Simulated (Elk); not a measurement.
A metal with nuclear charge 20.67 (Ca–Sc)

In a virtual crystal each site holds one averaged atom with a fractional nuclear charge, a model of a random alloy or of doping without local disorder.

Elk 11.2.3 (with local patches), all-electron APW+lo, PBE, scalar-relativistic bands, R·Kmax = 7.5, lmax = 8, energies extrapolated to zero smearing, Fermi–Dirac smearing of 0.082 eV, spheres of 2.60 bohr, meshes bcc 14×14×14, fcc 13×13×13, hcp 12×12×7; all structures at 32.01 Å³/atom, hcp at c/a = 1.62. For eight real non-magnetic metals such differences agreed with a second LAPW code within 2 meV/atom on the same meshes, but the meshes themselves leave up to 10 meV/atom. N(EF) comes from the interpolated density of states. The volume was set, not relaxed.

Which structure is lowest at this volume?

hcp, 22 meV/atom below fcc:

```json
{"structure": "bcc", "E − E(bcc, no spin) (meV/atom)": "0.0", "N(EF), interpolated DOS (states/eV/atom)": "2.19"}
{"structure": "fcc", "E − E(bcc, no spin) (meV/atom)": "-11.0", "N(EF), interpolated DOS (states/eV/atom)": "2.28"}
{"structure": "hcp", "E − E(bcc, no spin) (meV/atom)": "-32.6", "N(EF), interpolated DOS (states/eV/atom)": "2.34"}
```

Run times: 3 timed runs behind this needed 9.4 to 23 s of wall time each, on one thread of Arm Neoverse V1. Launch command: `OMP_NUM_THREADS=1 elk`. The hosts were shared with other jobs, which can slow a run.
